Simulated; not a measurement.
An input and the part of its output that reports the observables at the nuclei.

The cell is a COD entry, relaxed with PBE at fixed cell and then changed (volume scaled by 1.04, ions relaxed).

```yaml
crystal:
  lattice:
    - [5.8580876729, 0.0, 0.0]
    - [0.0, 3.5268078847, 0.0]
    - [0.0, 0.0, 6.3413647085]
  atoms:
    - { symbol: Ge, position: [0.8170806302, 0.75, 0.5754224578] }
    - { symbol: Ge, position: [0.1829193698, 0.25, 0.4245775422] }
    - { symbol: Ge, position: [0.6829193698, 0.25, 0.0754224578] }
    - { symbol: Ge, position: [0.3170806302, 0.75, 0.9245775422] }
    - { symbol: Pd, position: [0.993489041, 0.75, 0.1885632401] }
    - { symbol: Pd, position: [0.006510959, 0.25, 0.8114367599] }
    - { symbol: Pd, position: [0.506510959, 0.25, 0.6885632401] }
    - { symbol: Pd, position: [0.493489041, 0.75, 0.3114367599] }
kpoints:
  mp_grid: { grid: [8, 13, 8] }
scf:
  occupations: { method: fermi_dirac, width: 0.05 }
hamiltonian:
  xc: pbe
  pseudopotentials: { kind: paw }
output:
  forces: true
  stress: true
  populations: true
  efg:
    quadrupole_moments_barn: { Ge: -0.196, Pd: 0.66 }
    contact_densities: true
relax:
  f_tol: 0.02
  max_steps: 60
```

```sh
dft run input.yaml --threads 1 --pin off --max-ram 3072MiB --backend cpu --events-out ev --progress --plain --runs-dir out
```

The run relaxes the ions first, and the block belongs to the relaxed positions.

Of the output, the block on the nuclei alone is shown; the set-up, the SCF iterations, energies, forces and stress are cut. One atom of each set with nearly equal values is shown.

```
--- PAW observables at the nuclei: V_zz in 10²¹ V/m², potentials from the cell's mean, atoms counted from 1 ---
  atom   1  Ge V_zz =    -6.253526   η = 0.1961   by run symmetry: allowed   C_q = +29.6371 MHz
            electrostatic potential = -4328.826911 V   contact ρ = 210260.708927 e/Å³
  atom   5  Pd V_zz =    +1.883302   η = 0.5675   by run symmetry: allowed   C_q = +30.0551 MHz
            electrostatic potential = -7250.734529 V   contact ρ = 865650.173296 e/Å³
```

The relaxation (3 steps) took 4.2 min of wall time (4.2 min of CPU time) and 1.6 GiB at its peak, on 1 thread of Intel Xeon Platinum 8488C (Sapphire Rapids) (x86_64; 16 cores open to the job, memory cap 3.0 GiB, no GPU), a shared host with a load of 0.7 a core.

With no gap above 0.1 eV, as in a metal, the gradients can converge slowly in k. Without spin–orbit coupling (the program notes it for Pd) the gradients can shift by some per cent, and by up to a factor of two, as the program warns. With these PAW files V_zz is typically within 2 to 3 % of all-electron values, but misses above 10 % occur on Pd.
